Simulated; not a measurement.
A relaxed cell of Si₂NiPt is given with its symmetry left out. The cell was found from a structure generator's guess, not taken from experiment.

Theory: DFT PBE, scalar-relativistic, plane waves, PAW. Cutoff 420 eV, Γ-centred mesh, Gaussian smearing, no spin polarisation.

```xyz
4
Lattice="3.3085 0.0000 0.0000 0.0000 3.3085 0.0000 0.0000 0.0000 4.8847" Properties=species:S:1:pos:R:3 pbc="T T T"
Si    1.6542    1.6542    4.1532
Si    0.0000    0.0000    0.8039
Ni    1.6542    1.6542    1.5854
Pt    0.0000    0.0000    3.2269
```

Energies over the elements count from the elements' standard structures at the same level, with no fitted energy shifts.

Question: What space group does it have?

Answer: P4mm (No. 99). Conventional cell: a = 3.308 Å, c = 4.885 Å. Around Si on its first site lie 1 Ni at 2.32 Å, 4 Pt at 2.52 Å, 1 Ni at 2.57 Å and 4 Si at 2.80 Å; around Si on its second site lie 2 Pt at 2.42–2.46 Å, 4 Ni at 2.47 Å and 4 Si at 2.80 Å; Ni is surrounded by 1 Si at 2.32 Å, 5 Si at 2.47–2.57 Å and 4 Pt at 2.86 Å; Pt is surrounded by 6 Si at 2.42–2.52 Å and 4 Ni at 2.86 Å.

Question: What is its formation energy per atom?

Answer: −0.49 eV/atom. It lies below the elements, which doesn't yet make it stable against other compounds or structures.

Question: Is it a metal?

Answer: Yes, bands cross the Fermi level on the 14×14×10 mesh.

The last run used a 14×14×10 mesh (in the run's order of axes) for its 4-atom cell and Gaussian smearing of 0.10 eV. Spin–orbit coupling, which can matter for Pt, is left out. Trial moments died out on the coarse mesh, so the last step has no spin; another magnetic start might hold. Symmetry constrained the relaxation, so the result can be a saddle point.

Wall-clock times with 4 atoms in the input, where recorded: PBE single point, 7.5 s; PBE cell relaxation (2 runs), 42 to 54 s each. They ran on 4 threads of Intel Xeon Platinum 8259CL (Skylake/Cascade Lake). Launch command: `dft run input.yaml --threads 4 --pin off --max-ram 8192MiB --backend cpu --events-out ev --progress --plain --runs-dir out`. Each time covers all that its run computed. The hosts were shared with other jobs. The program was a development build.
